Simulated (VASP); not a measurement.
# Mo (Im-3m) in VASP: a series of runs

The runs below take Mo through relaxation of cell and atoms, vibrations by finite differences, with PBE.

Program: VASP 6.6.1. These are calculated values, not measurements. Logs are shortened: lines on timing, memory, paths and dates and some standing lists are left out, and cuts for length are marked.

## (1) The structure

It takes space group Im-3m (No. 229, cubic). Conventional cell: a = 3.147 Å, b = 3.147 Å, c = 3.147 Å, α = 90.00°, β = 90.00°, γ = 90.00°. Around Mo (site symmetry m-3m) lie 8 Mo at 2.73 Å.

## (2) Relaxation of cell and atoms, PBE, target pressure 22 GPa, at which the enthalpy is minimised

Contents of INCAR:

```
PREC = Accurate
ENCUT = 520
EDIFF = 1E-7
ISMEAR = 0
SIGMA = 0.1
LREAL = F
LASPH = T
NELM = 60
ALGO = Normal
ISIF = 3
LWAVE = F
LCHARG = F
GGA = PE
IBRION = 2
NSW = 80
EDIFFG = -0.002
PSTRESS = 220.0
```

Contents of KPOINTS:

```
regular mesh
0
Gamma
  18 18 18
```

Contents of POSCAR:

```
Mo
1.0
   -1.5734150000      1.5734150000      1.5734150000
    1.5734150000     -1.5734150000      1.5734150000
    1.5734150000      1.5734150000     -1.5734150000
Mo
1
Direct
    0.0000000000      0.0000000000      0.0000000000
```

Potentials or basis: VASP PAW PBE potentials, release 64 (Mo_sv).

On the command line:

```console
$ cat potpaw_PBE.64/Mo_sv/POTCAR > POTCAR
$ mpirun -np 1 vasp_std > vasp.out
```

OUTCAR:

```text
PREC = Accurate
   ENCUT = 520
   EDIFF = 1E-7
   ISMEAR = 0
   LREAL = F
   LASPH = T
   NELM = 60
   ISIF = 3
   GGA = PE
   IBRION = 2
   NSW = 80
   EDIFFG = -0.002
   PSTRESS = 220.0

 ion  position               nearest neighbor table
   1  0.000  0.000  0.000-

  LATTYP: Found a body centered cubic cell.
 ALAT       =     3.1468300000

  Lattice vectors:

 A1 = (  -1.5734150000,   1.5734150000,   1.5734150000)
 A2 = (   1.5734150000,  -1.5734150000,   1.5734150000)
 A3 = (   1.5734150000,   1.5734150000,  -1.5734150000)

Analysis of symmetry for initial positions (statically):
=====================================================================
 Subroutine PRICEL returns:
 Original cell was already a primitive cell.

 Routine SETGRP: Setting up the symmetry group for a
 body centered cubic supercell.

 Subroutine GETGRP returns: Found 48 space group operations
 (whereof 48 operations were pure point group operations)
 out of a pool of 48 trial point group operations.

The static configuration has the point symmetry O_h .

Analysis of symmetry for dynamics (positions and initial velocities):
=====================================================================
 Subroutine PRICEL returns:
 Original cell was already a primitive cell.

 Routine SETGRP: Setting up the symmetry group for a
 body centered cubic supercell.

 Subroutine GETGRP returns: Found 48 space group operations
 (whereof 48 operations were pure point group operations)
 out of a pool of 48 trial point group operations.

The dynamic configuration has the point symmetry O_h .

 Subroutine INISYM returns: Found 48 space group operations
 (whereof 48 operations are pure point group operations),
 and found     1 'primitive' translations

----------------------------------------------------------------------------------------

                                     Primitive cell

  volume of cell :      15.5808

  direct lattice vectors                    reciprocal lattice vectors
    -1.573415000  1.573415000  1.573415000     0.000000000  0.317780115  0.317780115
     1.573415000 -1.573415000  1.573415000     0.317780115  0.000000000  0.317780115
     1.573415000  1.573415000 -1.573415000     0.317780115  0.317780115  0.000000000

  length of vectors
     2.725234721  2.725234721  2.725234721     0.449408949  0.449408949  0.449408949

[... 89 lines left out ...]
   NELECT =      14.0000    total number of electrons
   NUPDOWN=      -1.0000    fix difference up-down
   EMIN   =  10.00;   EMAX   =-10.00  energy-range for DOS
   EFERMI =   0.00;   METHOD = LEGACY
   ISMEAR =     0;   SIGMA  =   0.10  broadening in eV -4-tet -1-fermi 0-gaus
   EFERMI_NEDOS =   21; number of points for ismear=-14 and -15
   IALGO  =     38    algorithm
   IMIX   =      4    mixing-type and parameters
     AMIX     =   0.40;   BMIX     =  1.00
     AMIX_MAG =   1.60;   BMIX_MAG =  1.00
  volume/ion in A,a.u.               =      15.58       105.14
  Fermi-wavevector in a.u.,A,eV,Ry     =   1.579747  2.985289 33.954710  2.495601
  Thomas-Fermi vector in A             =   2.680079
   LORBIT       =      0    0 simple, 1 ext, 2 COOP (PROOUT), +10 PAW based schemes
   GGA     = PE    functional components
   LHFCALC =     F    Hartree Fock is set to
   AEXX    =    0.0000 exact exchange contribution
   IVDW    =     0    specifies the selected vdW correction
   LEPSILON=     F    determine dielectric tensor
   LRPA    =     F    only Hartree local field effects (RPA)
 conjugate gradient relaxation of ions
 non-spin polarized calculation
 Gauss-broadening in eV      SIGMA  =   0.10
  energy-cutoff  :      520.00
  volume of cell :       15.58
 maximum number of plane-waves:       432
   NGX = 11   NGY = 11   NGZ = 11

--------------------------------------- Ionic step        1  -------------------------------------------

 number of electron      14.0000001 magnetization

 Free energy of the ion-electron system (eV)
  ---------------------------------------------------
  ext. energy  EPLUGINS =         0.00000000
  ---------------------------------------------------
  free energy    TOTEN  =       -10.93204067 eV

  energy without entropy =      -10.92954842  energy(sigma->0) =      -10.93079455

------------------------ aborting loop because EDIFF is reached ----------------------------------------

  FORCE on cell =-STRESS in cart. coord.  units (eV):
  Direction    XX          YY          ZZ          XY          YZ          ZX
  --------------------------------------------------------------------------------------
  -------------------------------------------------------------------------------------
  Total        0.3888254      0.3888254      0.3888254     -0.0000000     -0.0000000      0.0000000
  in kB       39.9830033     39.9830033     39.9830033     -0.0000000     -0.0000000      0.0000000
  external PRESSURE =    -180.0169967 kB  Pullay stress =     220.0000000 kB
[... 135 lines left out ...]
--------------------------------------- Ionic step        5  -------------------------------------------

 number of electron      13.9999997 magnetization

 Free energy of the ion-electron system (eV)
  ---------------------------------------------------
  ext. energy  EPLUGINS =         0.00000000
  ---------------------------------------------------
  free energy    TOTEN  =       -10.86377334 eV

  energy without entropy =      -10.86184075  energy(sigma->0) =      -10.86280704

 E-fermi :  13.6331     XC(G=0): -13.7375

 val. band max:       13.6132849251   @ k =  -0.3889   0.4444   0.2778
 cond. band min:      13.6743301798   @ k =  -0.3333   0.3889   0.2778
 fundamental gap:      0.0610452547
 Fermi energy:        13.6330566050

 k-point     1 :       0.0000    0.0000    0.0000
  band No.  band energies     occupation
      1     -47.7022      2.00000
      2     -20.8130      2.00000
      3     -20.8130      2.00000
      4     -20.8130      2.00000
      5       6.1739      2.00000
      6      12.1096      2.00000
      7      12.1096      2.00000
      8      12.1096      2.00000
      9      15.3680      0.00000
     10      15.3680      0.00000
     11      28.5141      0.00000
[... 309 lines left out ...]
 k-point    24 :       0.3889    0.1111    0.0000
  band No.  band energies     occupation
      1     -47.3644      2.00000
      2     -22.4009      2.00000
      3     -21.3960      2.00000
      4     -20.9034      2.00000
      5       8.3480      2.00000
      6      10.0726      2.00000
      7      13.7075      0.29213
      8      15.2905      0.00000
      9      16.5537      0.00000
     10      19.4623      0.00000
     11      26.1090      0.00000

 [... further k-points ...]
[... 5 lines left out ...]
  --------------------------------------------------------------------------------------
  -------------------------------------------------------------------------------------
  Total        2.0200808      2.0200808      2.0200808      0.0000000      0.0000000     -0.0000000
  in kB      220.0377654    220.0377654    220.0377654      0.0000000      0.0000000     -0.0000000
  external PRESSURE =       0.0377654 kB  Pullay stress =     220.0000000 kB
[... 20 lines left out ...]
  energy  without entropy=      -10.8618407482  energy(sigma->0) =      -10.86280704

  enthalpy is  TOTEN    =        -8.8440392042 eV   P V=        2.0197341369

 reached required accuracy - stopping structural energy minimisation
```

Run time: 49 s. Hardware: 1 thread of AMD EPYC 9R45 (Zen 5), shared host; peak memory 0.12 GiB.

What came out:

| Property | Result |
| --- | --- |
| Free energy | -10.8638 eV |
| Relaxed volume | 14.71 Å³/atom |
| Relaxed cell | a = 2.673 Å, b = 2.673 Å, c = 2.673 Å, α = 109.47°, β = 109.47°, γ = 109.47° |
| Space group after relaxing (to 0.05 Å) | Im-3m (No. 229) |
| Energy change on relaxing (the enthalpy is what falls) | +68.3 meV/atom |
| Ionic steps | 5 |
| Pressure after relaxing | 22.0 GPa |
| Band gap on the k mesh | none (metal or under the smearing width) |

The path:
```tsv
step	energy change (eV)	largest force (eV/Å)	pressure (GPa)	volume (Å³)
1	0.0000	0.0000	4.00	15.58
2	1.2285	0.0000	128.67	11.96
3	0.0569	0.0000	19.96	14.80
4	0.0660	0.0000	21.61	14.73
5	0.0683	0.0000	22.00	14.71
```

Final structure:
```cif
data_structure
_symmetry_space_group_name_H-M 'P 1'
_symmetry_Int_Tables_number 1
_cell_length_a 2.6734
_cell_length_b 2.6734
_cell_length_c 2.6734
_cell_angle_alpha 109.471
_cell_angle_beta 109.471
_cell_angle_gamma 109.471
_cell_volume 14.71
loop_
_atom_site_label
_atom_site_type_symbol
_atom_site_fract_x
_atom_site_fract_y
_atom_site_fract_z
_atom_site_occupancy
Mo1 Mo 0.00000 0.00000 0.00000 1
```

Caveat: the cell is relaxed towards a set pressure, so the enthalpy falls and the energy may rise.

## (3) Relaxation of cell and atoms, PBE, target pressure 22 GPa, at which the enthalpy is minimised

This run uses another cell than the first one, of 14.71 Å³/atom, 0.944 times its volume.

INCAR is that of step 2.

KPOINTS is that of step 2.

Contents of POSCAR:

```
Mo                                      
1.0
   -1.5435026236      1.5435026236      1.5435026236
    1.5435026236     -1.5435026236      1.5435026236
    1.5435026236      1.5435026236     -1.5435026236
  Mo            
     1
Direct
     0.0000000000000000    0.0000000000000000    0.0000000000000000
```

Potentials or basis: VASP PAW PBE potentials, release 64 (Mo_sv).

On the command line:

```console
$ cat potpaw_PBE.64/Mo_sv/POTCAR > POTCAR
$ mpirun -np 1 vasp_std > vasp.out
```

Wall time 26 s (1 thread of AMD EPYC 9R45 (Zen 5), shared host); peak memory 0.12 GiB.

The run converged. Its results:

| Property | Result |
| --- | --- |
| Free energy | -10.8635 eV |
| Relaxed volume | 14.71 Å³/atom |
| Relaxed cell | a = 2.674 Å, b = 2.674 Å, c = 2.674 Å, α = 109.47°, β = 109.47°, γ = 109.47° |
| Space group after relaxing (to 0.05 Å) | Im-3m (No. 229) |
| Energy change on relaxing (the enthalpy is what falls) | -0.2 meV/atom |
| Ionic steps | 3 |
| Pressure after relaxing | 22.0 GPa |
| Band gap on the k mesh | none (metal or under the smearing width) |

The path:
```csv
step,energy change (eV),largest force (eV/Å),pressure (GPa),volume (Å³)
1,0.0000,0.0000,22.05,14.71
2,-0.0013,0.0000,21.83,14.72
3,-0.0002,0.0000,22.01,14.71
```

Final structure:
```
CELL_PARAMETERS angstrom
-1.54356 1.54356 1.54356
1.54356 -1.54356 1.54356
1.54356 1.54356 -1.54356
ATOMIC_POSITIONS crystal
Mo 0.00000 0.00000 0.00000
```

Levels at points of the mesh, in eV from the Fermi level:
```csv
k point,band 4,band 5,band 6,band 7,band 8,band 9,band 10,band 11
"(0.00, 0.00, 0.00)",-34.45,-7.46,-1.52,-1.52,-1.52,1.73,1.73,14.88
"(0.50, 0.00, 0.00)",-34.46,-5.74,-3.74,1.80,1.84,2.48,5.15,12.04
"(0.50, 0.50, 0.50)",-35.60,-5.96,-5.96,4.30,4.30,4.30,9.52,9.52
```

Caveat: the cell is relaxed towards a set pressure, so the enthalpy falls and the energy may rise.

## (4) Vibrations by finite differences, PBE

This run uses another cell than the first one, of 14.71 Å³/atom, 0.944 times its volume.

Contents of INCAR:

```
PREC = Accurate
ENCUT = 520
EDIFF = 1E-8
ISMEAR = 0
SIGMA = 0.1
LREAL = F
LASPH = T
NELM = 60
ALGO = Normal
ISIF = 3
LWAVE = F
LCHARG = F
GGA = PE
IBRION = 6
NFREE = 2
POTIM = 0.015
NSW = 1
```

Contents of KPOINTS:

```
Automatic mesh
0
Gamma
  18 18 18
```

Contents of POSCAR:

```
Mo                                      
1.0
   -1.5435614170      1.5435614170      1.5435614170
    1.5435614170     -1.5435614170      1.5435614170
    1.5435614170      1.5435614170     -1.5435614170
  Mo            
     1
Direct
     0.0000000000000000    0.0000000000000000    0.0000000000000000
```

On the command line:

```console
$ cat potpaw_PBE.64/Mo_sv/POTCAR > POTCAR
$ mpirun -np 1 vasp_std > vasp.out
```

Run time: 10 min. Hardware: 1 thread of AMD EPYC 9R45 (Zen 5), shared host; peak memory 0.47 GiB.

The run converged. Its results:

| Quantity | Value |
| --- | --- |
| Elastic constants C11, C12, C44 | 614, 220, 145 GPa |
| Voigt bulk modulus | 351 GPa |

Elastic tensor in Voigt notation (GPa, in the Cartesian axes of the cell as first typed):
```
614 220 220   0   0   0
220 614 220   0   0   0
220 220 614   0   0   0
  0   0   0 145   0   0
  0   0   0   0 145   0
  0   0   0   0   0 145
```

Clamped-ion elastic tensor (GPa):
```
614 220 220   0   0   0
220 614 220   0   0   0
220 220 614   0   0   0
  0   0   0 145   0   0
  0   0   0   0 145   0
  0   0   0   0   0 145
```

Pressure term: the cell is under a pressure of 22.0 GPa, the mean of the first three numbers on OUTCAR's first "in kB" line. That line isn't among those quoted here. By convention, VASP's IBRION = 6 tables give the curvature of the energy in logarithmic strain, while the moduli and stability follow from the slopes of stress against strain. In a stressed cell the two differ by the pressure in the nine constants of the upper-left block (C11, C12, …, C33). So 22.0 GPa was added to those nine, and the others, such as C44, are unchanged. That makes C11 614 GPa in place of 592, and the Voigt bulk modulus 351 GPa in place of 329.

Caveat: elastic constants of metals need much finer meshes, so these are rough.
